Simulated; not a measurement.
This run works on a generated trial structure, not on a known crystal.

Input and command of a plane-wave DFT calculation:

```yaml
crystal:
  lattice:
    - [2.9193576, 0.0, 0.0]
    - [-1.45967924, 2.5282376, 0.0]
    - [0.0, 0.0, 17.0]
  atoms:
    - { symbol: Zn, position: [0.0, 0.0, 0.49682353] }
    - { symbol: O, position: [0.33333333, 0.66666667, 0.56078556], spin: 1.0 }
    - { symbol: F, position: [0.66666667, 0.33333333, 0.43921444], spin: 1.0 }
  periodic: [true, true, false]
basis:
  ecutwfc: 420
kpoints:
  mp_grid: { grid: [6, 6, 1] }
hamiltonian:
  xc: pbe
scf:
  occupations: { method: gaussian, width: 0.1 }
  lower_state_search: "off"
output:
  forces: true
  stress: true
  eigenvalues: true
  populations: true
magnetization:
  spin_polarized: true
relax:
  adjacent_minimum: "off"
  f_tol: 0.04
  max_steps: 70
  cell: { stress_2d_tol: 0.16 }
```

```bash
dft run input.yaml --threads 1 --pin off --max-ram 2048MiB --backend cpu --events-out ev --progress --plain --runs-dir out
```

Processor: Arm Neoverse V2, 1 thread, on a host shared with other jobs.

Q: Estimate time, memory and problem size.

A: About 80 s, peak memory 0.45 GiB. It solves 18 bands at 7 k points (after reduction by symmetry) with about 4521 plane waves (on the last cell), in 104 SCF iterations over 9 ionic steps.
